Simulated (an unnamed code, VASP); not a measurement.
**ZnH6: VASP beside the unnamed code**

```
Zn H
1.0
     5.73883    0.00000    0.00000
     0.00000    5.73883    0.00000
     0.00000    0.00000    5.73883
Zn H
1 6
Direct
  0.00000 0.00000 0.00000
  0.06537 0.50000 0.50000
  0.50000 0.06537 0.50000
  0.93463 0.50000 0.50000
  0.50000 0.93463 0.50000
  0.50000 0.50000 0.06537
  0.50000 0.50000 0.93463
```

Change from the starting cell: species swapped into the EuB6 type (Pm-3m, No. 221).

Alike in both runs: functional PBE; k mesh 4 × 4 × 4; occupations gaussian, width 0.02 eV; no spin polarisation.

The unnamed code relaxed the structure, and its values are those at the end. VASP's run is a single point on that final structure, the one shown.

```csv
,VASP,unnamed code
version,VASP 6.6.1,unnamed code
potentials or method,"VASP PAW PBE potentials, release 64 (Zn, H)","scalar-relativistic, plane waves, PAW"
plane-wave cutoff (eV),520,420
valence electrons in the cell,18,18
```

|  | VASP | unnamed code | unnamed code less VASP |
| --- | --- | --- | --- |
| gap on the k mesh at the Fermi level (eV) | 4.14 | 4.14 | 0.000 |
| least direct gap on the mesh (eV) | 4.14 | 4.14 | 0.000 |
| pressure (GPa) | 0.0 | 0.0 | +0.08 |
| rms of the force components (eV/Å) | 0.006 | 0.000 | -0.0062 |

The unnamed code warned: «xc_potential_rough_in_thin_density».

A k mesh can miss the band edges.

Run times:

- unnamed code: 1.9 s of wall time on 1 thread of an AMD EPYC 9R45 (Zen 5), started by `dft run input.yaml --threads 1 --pin off --max-ram 2048MiB --backend cpu --events-out ev --progress --plain --runs-dir out`.

Each time is that of a single run on a shared host, so it is rough. The unnamed code's time covers its whole relaxation, of 2 steps. The unnamed code was a development build.
